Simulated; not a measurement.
**Every step of a relaxation of CdSe (FeSe-type layer)**

DFT, PBEsol, PAW with the program's default frozen-core files, scalar-relativistic; a Γ-centred 7×7×1 k mesh, Fermi–Dirac smearing of 0.02 eV, no spin polarisation. The run relaxes the plane's vectors and the atoms.

Command: `dft run input.yaml --threads 2 --pin off --max-ram 5120MiB --backend cpu --events-out ev --progress --plain --runs-dir out` It took 32 s on 2 threads of Arm Neoverse V2, with other jobs on the host, peak memory 0.81 GiB.

```yaml
crystal:
  lattice:
    - [4.1712, 0.0, 0.0]
    - [0.0, 4.1712, 0.0]
    - [0.0, 0.0, 22.0]
  atoms:
    - { symbol: Cd, position: [0.0, 0.0, 0.5] }
    - { symbol: Cd, position: [0.5, 0.5, 0.5] }
    - { symbol: Se, position: [0.0, 0.5, 0.572] }
    - { symbol: Se, position: [0.5, 0.0, 0.428] }
  periodic: [true, true, false]
kpoints:
  mp_grid: { grid: [7, 7, 1] }
scf:
  occupations: { method: fermi_dirac, width: 0.02 }
hamiltonian:
  xc: pbesol
  pseudopotentials: { kind: paw }
output:
  forces: true
  stress: true
relax:
  f_tol: 0.01
  max_steps: 60
  cell: {}
```

The program lengthens the vector along the normal, which doesn't repeat.

Each step lists its free energy a cell above the last geometry, the cell vectors (Å), and Cartesian positions (Å) with forces (eV/Å).

The first step:

```
step 1  dF = 284.31 meV
  cell 4.1712 0.0000 0.0000  0.0000 4.1712 0.0000  0.0000 0.0000 30.1360
  Cd 0.0000 0.0000 11.0000   0.0000 0.0000 0.0000
  Cd 2.0856 2.0856 11.0000   0.0000 0.0000 0.0000
  Se 0.0000 2.0856 12.5840   0.0000 0.0000 1.0044
  Se 2.0856 0.0000 9.4160   0.0000 0.0000 -1.0044
```

The PAW files were made under PBE.

Where does the relaxation end, and by which steps?

After 5 geometries, with a shortest distance of 2.705 Å. The further steps:
```
step 2  dF = 74.16 meV
  cell 4.3259 0.0000 0.0000  0.0000 4.3259 0.0000  0.0000 0.0000 30.1360
  Cd 0.0000 0.0000 11.0000   0.0000 0.0000 0.0000
  Cd 2.1630 2.1630 11.0000   0.0000 0.0000 0.0000
  Se 0.0000 2.1630 12.6801   0.0000 0.0000 -0.5822
  Se 2.1630 0.0000 9.3199   0.0000 0.0000 0.5822
step 3  dF = 5.69 meV
  cell 4.4012 0.0000 0.0000  0.0000 4.4012 0.0000  0.0000 0.0000 30.1360
  Cd 0.0000 0.0000 11.0000   0.0000 0.0000 0.0000
  Cd 2.2006 2.2006 11.0000   0.0000 0.0000 0.0000
  Se 0.0000 2.2006 12.5831   0.0000 0.0000 -0.1254
  Se 2.2006 0.0000 9.4169   0.0000 0.0000 0.1254
step 4  dF = 0.02 meV
  cell 4.4414 0.0000 0.0000  0.0000 4.4414 0.0000  0.0000 0.0000 30.1360
  Cd 0.0000 0.0000 11.0000   0.0000 0.0000 0.0000
  Cd 2.2207 2.2207 11.0000   0.0000 0.0000 0.0000
  Se 0.0000 2.2207 12.5464   0.0000 0.0000 -0.0120
  Se 2.2207 0.0000 9.4536   0.0000 0.0000 0.0120
step 5  dF = 0.00 meV
  cell 4.4433 0.0000 0.0000  0.0000 4.4433 0.0000  0.0000 0.0000 30.1360
  Cd 0.0000 0.0000 11.0000   0.0000 0.0000 0.0000
  Cd 2.2217 2.2217 11.0000   0.0000 0.0000 0.0000
  Se 0.0000 2.2217 12.5436   0.0000 0.0000 0.0005
  Se 2.2217 0.0000 9.4564   0.0000 0.0000 -0.0005
step 6  dF = -1.75 meV  (same geometry on a basis chosen anew; earlier energies don't compare to the last digit)
  cell 4.4433 0.0000 0.0000  0.0000 4.4433 0.0000  0.0000 0.0000 30.1360
  Cd 0.0000 0.0000 11.0000   0.0000 0.0000 0.0000
  Cd 2.2217 2.2217 11.0000   0.0000 0.0000 0.0000
  Se 0.0000 2.2217 12.5436   0.0000 0.0000 0.0003
  Se 2.2217 0.0000 9.4564   0.0000 0.0000 -0.0003
```
